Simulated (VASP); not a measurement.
A run of VASP 6.6.1 is set up as follows.

File INCAR:

```
ALGO = Fast
EDIFF = 1E-6
EDIFFG = -0.002
ENCUT = 520
IBRION = 2
ISIF = 2
ISMEAR = 0
LASPH = True
LCHARG = False
LREAL = False
LWAVE = False
NELM = 100
NSW = 60
PREC = Accurate
SIGMA = 0.02
```

KPOINTS

```
k-points
0
Gamma
  9 9 9
```

Contents of POSCAR:

```
ZnSe
1.0
    0.0460705720      2.8164092904      2.8164092904
    2.8164092904      0.0460705720      2.8164092904
    2.8164092904      2.8164092904      0.0460705720
Zn Se
1 1
Direct
    0.0014031919      0.0014031919      0.0014031919
    0.2485968081      0.2485968081      0.2485968081
```

Potentials or basis: VASP PAW LDA potentials, release 64 (Zn, Se).

Run with:

```bash
$ cat potpaw_LDA.64/Zn/POTCAR potpaw_LDA.64/Se/POTCAR > POTCAR
$ mpirun -np 1 vasp_std > vasp.out
```

Predict the band gap on the k mesh.

1.18 eV, direct.

Stress tensor (GPa, compression positive):
```
-0.29 -0.72 -0.72
-0.72 -0.29 -0.72
-0.72 -0.72 -0.29
```

Caveat: the relaxation stopped at its first step, so nothing moved.

Timing: the LDA relaxation behind this (2 atoms in its input) took 22 s on one MPI rank of Intel Xeon 6975P-C (Granite Rapids). The host was shared, so the time is rough.
